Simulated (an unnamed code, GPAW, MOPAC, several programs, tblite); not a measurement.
BiTeI (Janus 1T monolayer) from semi-empirical methods to plane-wave DFT

BiTeI as a Janus 1T monolayer, relaxed with r2SCAN in the unnamed code, was computed with several methods. In-plane lattice: a = 4.402 Å, b = 4.402 Å, γ = 120.0°; thickness between the outer nuclei 3.76 Å. Around Bi lie 3 Te at 3.05 Å and 3 I at 3.27 Å; around Te lie 3 Bi at 3.05 Å; around I lie 3 Bi at 3.27 Å. No spin polarisation and no zero-point or thermal motion; the cell was built from a prototype and may be hypothetical.

```xyz
3
Lattice="4.4018 0.0000 0.0000 -2.2009 3.8121 0.0000 0.0000 0.0000 30.7953" Properties=species:S:1:pos:R:3 pbc="T T F"
Bi    0.0000    0.0000    9.1244
Te    0.0000    2.5414   10.8162
I     2.2009    1.2707    7.0594
```
The sheet repeats along a and b alone.

Gaps and times are for a single point on this cell. Times are rough, from shared hosts (Arm Neoverse V1), and each method has its own mesh and cell size. PM6 (MOPAC): levels, charges or heat of formation failed a check of plausibility, so no values are given. PM6 (MOPAC), PM7 (MOPAC), GFN1-xTB (tblite), GFN2-xTB (tblite) treat a cluster of cells at its zone centre, which samples few k points: where these miss a band edge, the gap comes out too large for that reason alone. Gaps from k meshes are read at a limited set of points (mesh, symmetry points, PBE's band edges), so each method's own least gap may be somewhat smaller. xTB and the PM methods were fitted mostly to molecules, and can miss a solid's gap by electronvolts. Minimal bases can be far off for gaps. GLLB-SC's gap includes the derivative discontinuity. d marks a direct gap, i an indirect one (no mark: not told apart), a dash a value that wasn't computed or didn't pass its checks.

```json
{"method": "PM6 (MOPAC)", "kind": "semi-empirical", "gap (eV)": "–", "atoms computed": "27"}
{"method": "PM7 (MOPAC)", "kind": "semi-empirical", "gap (eV)": "6.08", "atoms computed": "27"}
{"method": "GFN1-xTB (tblite)", "kind": "tight binding", "gap (eV)": "2.39", "atoms computed": "27"}
{"method": "GFN2-xTB (tblite)", "kind": "tight binding", "gap (eV)": "2.09", "atoms computed": "27"}
{"method": "PBE/single zeta (GPAW)", "kind": "small basis", "gap (eV)": "1.44 i", "atoms computed": "3"}
{"method": "light PBE (260 eV and a coarse mesh)", "kind": "light plane-wave", "gap (eV)": "1.54 i", "atoms computed": "3", "processor time": "8.6 s"}
{"method": "PBE", "kind": "semilocal", "gap (eV)": "1.52 i", "atoms computed": "3", "processor time": "18 s"}
{"method": "r2SCAN", "kind": "semilocal", "gap (eV)": "1.82 i", "atoms computed": "3", "processor time": "48 s"}
{"method": "GLLB-SC (GPAW)", "kind": "model potential", "gap (eV)": "2.57", "atoms computed": "3"}
```

Against r2SCAN (1.82 eV) and with closed or daggered gaps left aside, the nearest gap at the points sampled is that of GFN2-xTB (tblite) (+0.27 eV) and the farthest that of PM7 (MOPAC) (+4.26 eV). r2SCAN is only a yardstick of convenience: semilocal gaps usually lie below measured ones, which GLLB-SC and hybrids aim to mend.

Spin-orbit coupling is left out; in compounds of Pb, Bi, Tl or Hg it can lower a gap by up to about 1 eV, split its edges or invert the bands.
